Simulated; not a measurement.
rocksalt-structured AuS

Method: r²SCAN, scalar-relativistic; no spin polarisation; PAW, 500 eV, 12×12×12 k-mesh, Gaussian smearing of 0.05 eV. The datasets are the program's generated set soft_2.

```yaml
crystal:
  lattice:
    - [0.00000, 2.61528, 2.61528]
    - [2.61528, 0.00000, 2.61528]
    - [2.61528, 2.61528, 0.00000]
  atoms:
    - { symbol: Au, position: [0.50000, 0.50000, 0.50000] }
    - { symbol: S, position: [0.00000, 0.00000, 0.00000] }
```

The cell came from substitution into a structure type; no database entry of this phase was matched, which doesn't show that none exists.

The cell above was scaled in volume, its shape and atoms being fixed by the lattice's symmetry. Energies are counted from the cell above.

```csv
V (Å³/atom),ΔE (meV/atom),P (GPa)
17.17,11.1,5.2
17.53,?,?
17.89,0.0,0.0
18.25,2.5,-2.2
18.60,9.6,-4.1
19.14,27.6,-6.6
```

(1) Fill in the withheld row.

(2) What do the points give for the equilibrium volume, the bulk modulus and its pressure derivative (third-order Birch–Murnaghan)?

Answers:

(1) ΔE (meV/atom): 2.6, P (GPa): 2.4.

(2) V0 = 17.89 Å³/atom, B0 = 115 GPa, B0′ = 5.0.

B0·V0 = 115.2 GPa × 17.89 Å³ = 12.86 eV/atom sets the scale: near the minimum ΔE ≈ ½ B0 V0 x², with x = V/V0 − 1, and a pressure of 1.2 GPa squeezes the volume by about 1 %. At the ends of the curve: x = −4.0 % predicts 10.2 meV/atom and the run gives 11.1; x = +7.0 % predicts 31.7 meV/atom and the run gives 27.6. Compression costs more and expansion less than the parabola says, since the crystal stiffens as it shrinks; B0′ measures that.

For elements this heavy, spin–orbit coupling would shift levels and gaps; it isn't included here. The cell is a metal with an odd number of electrons, and spin polarisation wasn't tried.

Run times: 6 of the runs behind this (r2SCAN single point; inputs of 2 atoms) took 3.1 to 16 s of wall time each (median 3.3 s), on 2 threads of Arm Neoverse V1. Launch command: `dft run input.yaml --threads 2 --pin off --max-ram 2662MiB --backend cpu --events-out ev --progress --plain --runs-dir out`. The hosts were shared with other jobs. The program was a development build.
